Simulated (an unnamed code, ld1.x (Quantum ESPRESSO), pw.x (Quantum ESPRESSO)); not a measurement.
**Equation-of-state test of one TM potential (niobium (Nb))**

```json
{
 "Element": "Nb",
 "Generator": "ld1.x (Quantum ESPRESSO) 7.5",
 "Type": "norm-conserving Troullier–Martins (Kleinman–Bylander form)",
 "Functional": "PBE",
 "Relativity": "scalar-relativistic",
 "Frozen core": "[Kr]",
 "Valence charge": "5",
 "Reference configuration": "4d4 5s0 5p1",
 "Partial waves": "5p (bound): rc 4.20 bohr; 4d (bound): rc 2.40 bohr; 5s (bound, empty): rc 4.48 bohr",
 "Local potential": "the s channel",
 "Core correction": "Bessel-smoothed model core inside 1.95 bohr"
}
```

Atomic tests: cutoffs needed: 30 Ry and 35 Ry (the cutoffs (Ry, on a coarse ladder) from which the occupation-weighted sum of valence levels, in a spherical-Bessel basis at the reference potential, stays within 10 and 1 mRy of its value at 400 Ry); ghost test: no extra level below or beside the all-electron valence levels (p, d, s, f tested) (spherical-Bessel basis up to 400 Ry, 20 bohr box); configuration tests: 1 of 7 tests not solved or not reliable.

Crystal test: sc Nb in pw.x 7.5, no spin, 12³ k-points, Fermi–Dirac smearing 0.01 Ry, cutoffs 50/200 Ry. The reference is all-electron LAPW (unnamed code) with the same functional, mesh and smearing; V0 and B0 come from Birch–Murnaghan fits to the pressures at five volumes. Errors are pseudo minus all-electron; Δ is the rms difference of the E(V) curves that follow from these fits, minima aligned, over ±6 % about the mean V0. Mesh and smearing are coarse, so the numbers serve the comparison and aren't converged zero-temperature values; the lattice is a test structure that the element need not adopt.

```
V (Å³/atom)  P all-electron (GPa)  P pseudo (GPa)
     18.931                  9.21          -20.52
     19.429                  5.10          -22.82
     19.927                  1.47          -24.71
     20.425                 -1.75          -26.26
     20.923                 -4.59          -27.51
```

All-electron: a0 = 2.721 Å (V0 = 20.15 Å³/atom), B0 = 130.8 GPa.

Pseudopotential: mean pressure error (GPa): -26.25. The pressure does not cross zero within the volumes sampled, so no fit is given. The largest radius (4.48 bohr) exceeds half the bond length (2.56 bohr), so the spheres overlap, which is one possible source of error among others. This is a poor potential for the solid. Atomic configuration tests: 1 of 7 tests not solved or not reliable.

Task: At the middle volume, how do free energy and pressure move when the wave cutoff is lowered (ecutrho kept at four times it)?

Result:

| cutoff (Ry) | shift of F (meV/atom) | shift of P (GPa) |
| --- | --- | --- |
| 22 | +751.5 | -27.93 |
| 30 | +30.3 | -2.18 |
| 40 | +1.4 | +0.05 |

The run at the middle volume (84 k-points, 8 iterations) took about 5.3 s on one core of a shared host (Neoverse-V1, 32 threads, 247 GiB, load 10).
